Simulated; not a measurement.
Structures of SiSnGe$_{2}$: which is lowest?

Plane-wave DFT with scalar-relativistic PAW potentials, cutoff 420 eV, Γ-centred meshes chosen by cell and gap, Gaussian smearing with energies taken to zero width. Every cell was relaxed (cell and atoms) in a run of its own, within the symmetry of its start. Functional: PBEsol.

Relaxed structures (starts from databases or built by putting these elements on another compound's sites):
A. R3m, 4 atoms in the computed cell, a = 4.117 Å, c = 20.263 Å; sites (symmetry × multiplicity) Si 3m × 3, Sn 3m × 3, Ge 3m × 3 + 3m × 3; start: built
B. P-4m2, 4 atoms in the computed cell, a = 4.105 Å, c = 5.850 Å; sites (symmetry × multiplicity) Si -4m2 × 1, Sn -4m2 × 1, Ge 2mm. × 2; start: built

Q: Rank them by energy. Could pressure change the order?

A:
| structure | group | E − E(lowest) (meV/atom) | V (Å³/atom) | gap on mesh (eV) |
| --- | --- | --- | --- | --- |
| B | P-4m2 | 0.0 | 24.65 | 0.00 |
| A | R3m | 13.1 | 24.78 | 0.00 |

B is lowest, 13 meV/atom under A. The lowest is also the densest of these, so pressure wouldn't bring one of the others in at first order. Other structures may lie lower than all of these, and vibrations aren't counted.

Timing: of two timed runs behind this (PBEsol cell relaxation; inputs of 4 atoms), the shorter needed 59 s of wall time and the longer 4.7 min, on 2 threads of Intel Xeon Platinum 8175M (Skylake/Cascade Lake) or Intel Xeon at 2.5 GHz (Skylake/Cascade Lake). The hosts were shared, so the times are rough. The program was a development build.
